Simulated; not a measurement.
# What a trial cell of InSb₂ relaxes into

These are results of DFT PBE, scalar-relativistic, plane waves, PAW, not measurements. Cutoff 420 eV, Γ-centred k mesh, Gaussian smearing, no spin polarisation in the final step.

InSb₂ was placed on the sites of a reported Hg2Rh cell (P4/mmm, No. 123), with In in place of Rh, Sb in place of Hg, at a guessed volume.

```yaml
crystal:
  lattice:
    - [4.92220, 0.00000, 0.00000]
    - [0.00000, 4.92220, 0.00000]
    - [0.00000, 0.00000, 3.24253]
  atoms:
    - { symbol: In, position: [0.00000, 0.00000, 0.00000] }
    - { symbol: Sb, position: [0.00000, 0.50000, 0.50000] }
    - { symbol: Sb, position: [0.50000, 0.00000, 0.50000] }
```

Cell and atoms relax at zero pressure; the relaxation can't lower the symmetry of the start. After a coarse first stage the cell is made exact in the group found at 0.06 Å.

Energies over the elements count from the elements' standard structures at the same level, with no empirical corrections.

Question: Describe the relaxed structure.

Answer: It keeps P4/mmm (No. 123), but not the shape of the type it started on. Conventional cell: a = 4.414 Å, c = 4.995 Å. In has 8 Sb at 3.33 Å; around Sb lie 4 Sb at 3.12 Å and 4 In at 3.33 Å.

Space group P4/mmm (No. 123). a = 4.414 Å, b = 4.414 Å, c = 4.995 Å, α = 90.00°, β = 90.00°, γ = 90.00°
```tsv
atom	site	symmetry	x	y	z
In	1a	4/mmm	0.0000	0.0000	0.0000
Sb	2e	mmm.	0.0000	0.5000	0.5000
```

Question: What are its volume, energy, density and gap?

Answer: The volume per atom is 32.44 Å³. The density is 6.11 g/cm³ and the energy over the elements is 0.13 eV/atom. The gap on the 10×10×10 mesh is 0 eV (a metal).

The final run used a 10×10×10 mesh on its 3-atom cell and 0.10 eV smearing. For metals, differences of a few meV/atom aren't resolved. Spin–orbit coupling is left out. Symmetry constrained the relaxation, so the result can be a saddle point.

Cost: 3 runs of about 1.3 core-minutes in all, on Intel Xeon 6975P-C (Granite Rapids) (shared hosts).